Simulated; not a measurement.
Level of theory: DFT PBE, scalar-relativistic, plane waves, PAW. Settings: cutoff 420 eV, Γ-centred meshes spaced at most about 0.3 Å⁻¹, and about 0.25 Å⁻¹ or finer for metals (2π included), Gaussian smearing. No spin polarisation.

Temperature and zero-point effects are left out.

Two relaxed structures of Zn3In4O:

A.

```yaml
crystal:
  lattice:
    - [3.28102, 0.00000, 0.00000]
    - [-1.64051, 2.84145, 0.00000]
    - [0.00000, 0.00000, 17.94598]
  atoms:
    - { symbol: Zn, position: [0.33333, 0.66667, 0.96476] }
    - { symbol: Zn, position: [0.00000, 0.00000, 0.11868] }
    - { symbol: Zn, position: [0.00000, 0.00000, 0.85058] }
    - { symbol: In, position: [0.66667, 0.33333, 0.71861] }
    - { symbol: In, position: [0.33333, 0.66667, 0.24233] }
    - { symbol: In, position: [0.00000, 0.00000, 0.55959] }
    - { symbol: In, position: [0.66667, 0.33333, 0.39935] }
    - { symbol: O, position: [0.00000, 0.00000, 0.01011] }
```

B.

```yaml
crystal:
  lattice:
    - [-3.50232, 3.50232, 3.50232]
    - [3.50232, -3.50232, 3.50232]
    - [3.50232, 3.50232, -3.50232]
  atoms:
    - { symbol: Zn, position: [0.50000, 0.00000, 0.50000] }
    - { symbol: Zn, position: [0.00000, 0.50000, 0.50000] }
    - { symbol: Zn, position: [0.50000, 0.50000, 0.00000] }
    - { symbol: In, position: [0.00000, 0.00000, 0.37181] }
    - { symbol: In, position: [0.00000, 0.37181, 0.00000] }
    - { symbol: In, position: [0.37181, 0.00000, 0.00000] }
    - { symbol: In, position: [0.62819, 0.62819, 0.62819] }
    - { symbol: O, position: [0.00000, 0.00000, 0.00000] }
```

Question: Which would you expect to be lower, and how large is the difference?

Answer: A is lower, by 90 meV/atom. A has space group P3m1 (No. 156), 20.9 Å³/atom and no gap on its mesh; B has space group I-43m (No. 217), 21.5 Å³/atom and no gap. In A, Zn on its first site is surrounded by 3 O at 2.06 Å, 3 Zn at 2.79 Å and 9 Zn at 3.28–3.35 Å; In on its first site is surrounded by 3 Zn at 3.03 Å and 9 In at 3.28–3.43 Å; O has 4 Zn at 1.95–2.06 Å and 1 Zn at 2.86 Å; 5 more sites not described. In B, Zn has 4 In at 2.87 Å, 4 In at 3.37 Å, 2 O at 3.50 Å and 4 Zn at 3.50 Å; around In lie 1 O at 2.26 Å, 3 Zn at 2.87 Å and 3 Zn at 3.37 Å; O has 4 In at 2.26 Å and 6 Zn at 3.50 Å. Both come from invented guesses.

Cells relaxed within their symmetry can be saddle points.
